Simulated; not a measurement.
Structure: a free-standing Janus 1T monolayer of BiTeBr, at its r2SCAN minimum. The sheet's in-plane cell has a = 4.321 Å, b = 4.321 Å (γ = 120.0°), and its outermost atoms lie 3.55 Å apart along the normal. Bi is surrounded by 3 Te at 3.04 Å and 3 Br at 3.08 Å; Te is surrounded by 3 Bi at 3.04 Å; Br is surrounded by 3 Bi at 3.08 Å.

3 runs of the program on this cell differ in the functional (and in the settings that go with it). Levels are in eV from each run's valence top; v1 is the last filled band, c1 the first empty one.

Run A, mean stress -0.3 N/m (compression positive):
```tsv
point	v5	v3	v1	c1	c2	c3
Γ	-1.84	-0.37	-0.31	2.21	3.20	3.20
M	-2.77	-1.33	-0.89	3.19	4.26	4.41
K	-3.47	-1.48	-0.48	3.71	4.60	4.78
```

Run B, mean stress -0.6 N/m (compression positive):
```tsv
point	v5	v3	v1	c1	c2	c3
Γ	-1.96	-0.39	-0.35	3.02	3.97	3.97
M	-2.90	-1.42	-0.95	4.02	5.09	5.29
K	-3.63	-1.59	-0.51	4.54	5.50	5.64
```

Run C, mean stress -1.6 N/m (compression positive):
```tsv
point	v5	v3	v1	c1	c2	c3
Γ	-1.48	-0.38	-0.23	1.50	2.57	2.57
M	-2.42	-1.15	-0.73	2.51	3.53	3.67
K	-3.07	-1.23	-0.41	3.01	3.79	3.98
```

Question: Match the runs to LDA, HSE06, r2SCAN0.

Answer: A is HSE06, B is r2SCAN0, C is LDA. In order of the gap: LDA 1.50, HSE06 2.21, r2SCAN0 3.02 eV.

No spin polarisation and no zero-point or thermal motion; the cell was built from a prototype and may be hypothetical.

Spin-orbit coupling is left out; in compounds of Pb, Bi, Tl or Hg it can lower a gap by up to about 1 eV, split its edges or invert the bands.

The program warns that its thresholds are loose for a hybrid's stress.

The meshes of the hybrids are coarse, so their gaps aren't converged to the digits shown.

Timing: 6 timed runs behind this (inputs of 3 atoms) took 9.3 s to 6.6 min of wall time each (median 26 s), on 4 threads of Arm Neoverse V1. For example: LDA single point, 9.3 s; r2SCAN relaxation, 37 s; HSE06 single point, 3.7 min; r2SCAN0 single point, 6.6 min. Launch command: `dft run input.yaml --threads 4 --pin off --max-ram 5529MiB --backend cpu --events-out ev --progress --plain --runs-dir out`. This isn't a like-for-like benchmark. The hosts were shared, and the program was a development build.
